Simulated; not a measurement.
**What DFT gives for CdI₂**

```xyz
3
Lattice="1.3534 -4.1615 0.0000 0.0000 2.3008 -3.7224 7.0749 0.0000 0.0000" Properties=species:S:1:pos:R:3 pbc="T T T"
Cd    0.0000    0.0000    0.0000
I     5.9828   -0.3551   -2.7918
I     2.4454   -1.5055   -0.9306
```

Level: PBE, no spin polarisation; 420 eV; 7×7×7 Γ-centred mesh; fermi-dirac occupations (width 0.1 eV); the program, fixed geometry.

Problem. Is it stable against the elements?

Solution. -0.57 eV an atom against the elements' usual phases (free molecules for gases, crystals otherwise, with no correction for O₂ or N₂), so it is bound against them; other compounds may still compete. Relaxing would lower it.

Problem. What do density and ELF say about some of the short contacts?

Solution. Cd–I at 3.02 Å: least valence density 0.23 e/Å³ and ELF 0.21 there. These are pseudo-fields; inside the PAW spheres they differ from the all-electron ones.

Problem. What does the stress say?

Solution. The pressure is 0.9 GPa (compression positive), so with the atoms held at these fractions the cell would first expand. The principal stresses 0.4, 0.4, 1.9 GPa differ, so its shape would change too.

Problem. How is the charge shared?

Solution. Bader charges in e: Cd +0.80, I -0.40. In the mean Cd gives up most and I takes most.

Problem. Is there a gap, and of what kind?

Solution. The gap on the k mesh is 2.07 eV; the mesh may miss the band edges, so the true gap of this level can be smaller.

Problem. What is the character of the valence top and the conduction bottom?

Solution. Within 0.7 eV of the edges, the states project mainly on I p (97 %) below the gap and on Cd s (53 %) and I p (37 %) above it.

Problem. Which atom feels the largest force, and which way?

Solution. The largest is on I2 (and as large on other atoms): 0.06 eV/Å, components (-0.06, -0.02, -0.01). It makes 123° with the line to a nearest neighbour, Cd1 at 3.02 Å.

Origin: a known structure type with other elements, at an estimated volume, so it need not be a known compound. Caveats: an odd or shifted mesh can miss the band edges, so this level's true gap may be smaller; no spin-orbit coupling, which can shift this gap by tenths of an eV.

Timing: the run behind this (3 atoms in its input) needed 26 s on one thread (processor not recorded). The program was a development build.
